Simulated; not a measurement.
Theory: DFT PBE, scalar-relativistic, plane waves, PAW. Cutoff 420 eV, Γ-centred meshes of about 0.25 Å⁻¹ or finer for metals and 0.3 Å⁻¹ for insulators (2π included), Gaussian smearing. No spin polarisation.

All energies are static (0 K, no zero-point motion).

Two forms of Zn₄Te₃O were relaxed alike.

A.

```
CELL_PARAMETERS angstrom
4.15510 0.00000 0.00000
0.00000 8.41505 0.00000
0.00000 0.00000 5.55397
ATOMIC_POSITIONS crystal
Zn 0.00000 0.30436 0.95951
Zn 0.50000 0.00000 0.47599
Zn 0.00000 0.69564 0.95951
Zn 0.50000 0.50000 0.58349
Te 0.50000 0.27245 0.25176
Te 0.00000 0.00000 0.76206
Te 0.50000 0.72755 0.25176
O 0.00000 0.50000 0.75592
```

B.

```
CELL_PARAMETERS angstrom
5.79025 0.00000 0.00000
0.00000 5.79025 0.00000
0.00000 0.00000 5.79025
ATOMIC_POSITIONS crystal
Zn 0.21012 0.78988 0.78988
Zn 0.78988 0.78988 0.21012
Zn 0.78988 0.21012 0.78988
Zn 0.21012 0.21012 0.21012
Te 0.50000 0.00000 0.50000
Te 0.00000 0.50000 0.50000
Te 0.50000 0.50000 0.00000
O 0.00000 0.00000 0.00000
```

Question: Which would you expect to be lower, and how large is the difference?

Answer: A is lower, by 35 meV/atom. A has space group Pmm2 (No. 25), 24.3 Å³/atom and no gap on its mesh; B has space group P-43m (No. 215), 24.3 Å³/atom and no gap. Counting O or Te atoms around Zn (for each partner element, those within 1.25 times its shortest distance or 1.15 times the sum of covalent radii, where it is the nearest in units of that sum or under 1.3; a plus sign parts groups by distance over the sum of covalent radii; a slash parts the counts of unlike sites), A has Zn 2+2/4 and B has Zn 4. Both come from trial cells of a structure search, whose lowest cell (Pm, 26.0 Å³/atom) lies 42 meV/atom below the lower of the two.

Spin–orbit coupling, which can matter for Te, is left out. The zero gap of Pmm2, P-43m may come from the functional, which often closes small gaps. With atoms moved at random, A (by 42 meV/atom) fell into a lower structure. B had no clear such test and can be a saddle point. Some types were kept out of the candidates beforehand, so the set may lack a known form.

Timing: 3 of the runs behind this (PBE cell relaxation; inputs of 8 atoms) took 56 s to 4.6 min of wall time each, on one thread of Intel Xeon 6975P-C (Granite Rapids). Launch command: `dft run input.yaml --threads 1 --pin off --max-ram 2560MiB --backend cpu --events-out ev --progress --plain --runs-dir out`. The hosts were shared with other jobs. The program was a development build.
